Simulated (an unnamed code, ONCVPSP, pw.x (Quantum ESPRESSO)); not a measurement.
# Equation-of-state test of one ONCV potential (B (Z = 5))

ONCVPSP 4.0.1.1 (patched build) input, shortened (lines: element, Z, core and valence counts, functional; n l f; lmax; l rc ep ncon nbas qcut; lloc lpopt rc5 dvloc0; l nproj debl; icmod fcfact rcfact), PBEsol, scalar-relativistic:

```
  B 5.00    1    2  -116133      upf
    1    0    2.00
    2    0    1.75
    2    1    1.25
    2
    0    1.55    0.00    4    8    3.90
    1    3.65    0.00    5    8    4.70
    2    3.20    0.33    5    8    3.50
    4    5    1.55    0.00
    0    2    0.60
    1    1    1.80
    2    1    3.50
    1    0.45    0.00
```

Atomic tests: cutoffs needed: 15 Ha and 64 Ha (the cutoffs (Ha) at which the residual kinetic energy of the hardest occupied pseudo-wave falls to 1 and 0.1 mHa per electron); ghost test: no bound ghost flagged; no localised positive-energy state flagged; largest excitation error: +389 meV (all-electron minus pseudo) for 2s1 2p0, out of 4 test configurations.

Crystal test: diamond B in pw.x 7.5, no spin, 11³ k-points, Fermi–Dirac smearing 0.01 Ry, cutoffs 150/600 Ry. The reference is all-electron LAPW (unnamed code) with the same functional, mesh and smearing; V0 and B0 come from Birch–Murnaghan fits to the pressures at five volumes. Errors are pseudo minus all-electron; Δ is the rms difference of the E(V) curves that follow from these fits, minima aligned, over ±6 % about the mean V0. Mesh and smearing are coarse, so the numbers serve the comparison and aren't converged zero-temperature values; the lattice is a test structure that the element need not adopt.

```json
{"V (Å³/atom)": "7.786", "P all-electron (GPa)": "10.30", "P pseudo (GPa)": "-28.65"}
{"V (Å³/atom)": "7.991", "P all-electron (GPa)": "4.90", "P pseudo (GPa)": "-31.21"}
{"V (Å³/atom)": "8.196", "P all-electron (GPa)": "0.07", "P pseudo (GPa)": "-33.38"}
{"V (Å³/atom)": "8.401", "P all-electron (GPa)": "-4.24", "P pseudo (GPa)": "-35.21"}
{"V (Å³/atom)": "8.606", "P all-electron (GPa)": "-8.09", "P pseudo (GPa)": "-36.75"}
```

All-electron: a0 = 4.033 Å (V0 = 8.20 Å³/atom), B0 = 182.1 GPa.

Pseudopotential: mean pressure error (GPa): -33.63. The pressure does not cross zero within the volumes sampled, so no fit is given. The largest radius (3.65 bohr) exceeds half the bond length (1.65 bohr), so the spheres overlap, which is one possible source of error among others. This is a poor potential for the solid.

**Question.** At the middle volume, how do free energy and pressure move when the wave cutoff is lowered (ecutrho kept at four times it)?

**Answer.**

```json
{"cutoff (Ry)": "68", "shift of F (meV/atom)": "+20.3", "shift of P (GPa)": "-0.05"}
{"cutoff (Ry)": "90", "shift of F (meV/atom)": "+14.4", "shift of P (GPa)": "+0.37"}
{"cutoff (Ry)": "120", "shift of F (meV/atom)": "+8.5", "shift of P (GPa)": "-0.31"}
```

Input at the middle volume:

```
&control
  calculation='scf', prefix='x', pseudo_dir='./', outdir='./tmp', tstress=.true., disk_io='none'
/
&system
  ibrav=0, nat=2, ntyp=1, ecutwfc=150, ecutrho=600, nbnd=10,
  occupations='smearing', smearing='fd', degauss=0.01
/
&electrons
  conv_thr=1e-09, mixing_beta=0.4, electron_maxstep=70
/
ATOMIC_SPECIES
B 1.0 B.UPF
CELL_PARAMETERS angstrom
  0.00000000 2.01620173 2.01620173
  2.01620173 0.00000000 2.01620173
  2.01620173 2.01620173 0.00000000
ATOMIC_POSITIONS crystal
B 0.0000 0.0000 0.0000
B 0.2500 0.2500 0.2500
K_POINTS automatic
11 11 11 0 0 0
```

```bash
pw.x < B.scf.in > B.scf.out
```

Lines of the output:

```
Message from routine setup:
     using ibrav=0 with symmetry is DISCOURAGED, use correct ibrav instead
     lattice parameter (alat)  =       5.3883  a.u.
     unit-cell volume          =     110.6187 (a.u.)^3
     number of electrons       =         6.00
     number of Kohn-Sham states=           10
     kinetic-energy cutoff     =     150.0000  Ry
     charge density cutoff     =     600.0000  Ry
     scf convergence threshold =      1.0E-09
     Exchange-correlation= PBESOL
     number of k points=    56  Fermi-Dirac smearing, width (Ry)=  0.0100
     iteration #  1     ecut=   150.00 Ry     beta= 0.40
     total energy              =     -12.52956428 Ry
     estimated scf accuracy    <       0.04469210 Ry
     iteration #  2     ecut=   150.00 Ry     beta= 0.40
     total energy              =     -12.52601119 Ry
     estimated scf accuracy    <       0.01268711 Ry
     iteration #  3     ecut=   150.00 Ry     beta= 0.40
     total energy              =     -12.52662392 Ry
     estimated scf accuracy    <       0.00006509 Ry
     iteration #  4     ecut=   150.00 Ry     beta= 0.40
     total energy              =     -12.52662725 Ry
     estimated scf accuracy    <       0.00000081 Ry
     iteration #  5     ecut=   150.00 Ry     beta= 0.40
     total energy              =     -12.52662738 Ry
     estimated scf accuracy    <       0.00000003 Ry
     iteration #  6     ecut=   150.00 Ry     beta= 0.40
     total energy              =     -12.52662738 Ry
     estimated scf accuracy    <          2.4E-09 Ry
     iteration #  7     ecut=   150.00 Ry     beta= 0.40
     the Fermi energy is     6.2081 ev
!    total energy              =     -12.52662738 Ry
     estimated scf accuracy    <          4.9E-11 Ry
     smearing contrib. (-TS)   =      -0.00451523 Ry
     The total energy is F=E-TS. E is the sum of the following terms:
     one-electron contribution =       5.29171507 Ry
     hartree contribution      =       0.54994405 Ry
     xc contribution           =      -5.63928220 Ry
     ewald contribution        =     -12.72448907 Ry
     convergence has been achieved in   7 iterations
          total   stress  (Ry/bohr**3)                   (kbar)     P=     -333.78
     Message from routine punch:
     Nothing written, as per user request (disk_io='none')
```

The run at the middle volume (56 k-points, 7 iterations) took about 29 s on one core of a shared host (Intel(R) Xeon(R) Platinum 8259CL CPU @ 2.50GHz, 96 threads, 755 GiB, load 25).
